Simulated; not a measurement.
A crystal relaxed with r2SCAN has space group P-4m2 (No. 115) and a = 4.248 Å, c = 6.001 Å.

```tsv
atom	site	x	y	z
S	1a	0.0000	0.0000	0.0000
Xx	2g	0.0000	0.5000	0.7620
Se	1c	0.5000	0.5000	0.5000
```

The r2SCAN gap is direct at Γ: 1.23 eV. HSE06 gives a direct gap of 1.73 eV at Γ. With PBE the gap is 0.77 eV and direct, at Γ. Meshes: r2SCAN 6×6×4, HSE06 4×4×4, PBE 6×6×4. r2SCAN's ε∞ is 6.0 along all three axes, to this precision.

**Question.** Which element is Xx?
A. Hg
B. Zn
C. Mg
D. Cd

**Answer.** D. Xx is Cd: Cd₂SeS, ordered on the zincblende lattice (P-4m2) with 4 atoms a cell. S has 4 Cd at 2.56 Å; Cd has 2 S at 2.56 Å and 2 Se at 2.64 Å; Se has 4 Cd at 2.64 Å.

Note: simulated data, non-magnetic, for a generated structure that need not be the stable one.

The runs are scalar-relativistic, without spin-orbit coupling.

The meshes of the hybrids are coarse, so their gaps aren't converged to the digits shown.

Cost: 7 timed runs behind this (inputs of 4 atoms) needed 14 s to 3.3 min of wall time each (median 54 s), on 2 threads of Arm Neoverse V1. Of these: PBE band structure, 14 s; HSE06 single point, 2 min. This isn't a like-for-like benchmark. The hosts were shared, and the program was a development build.
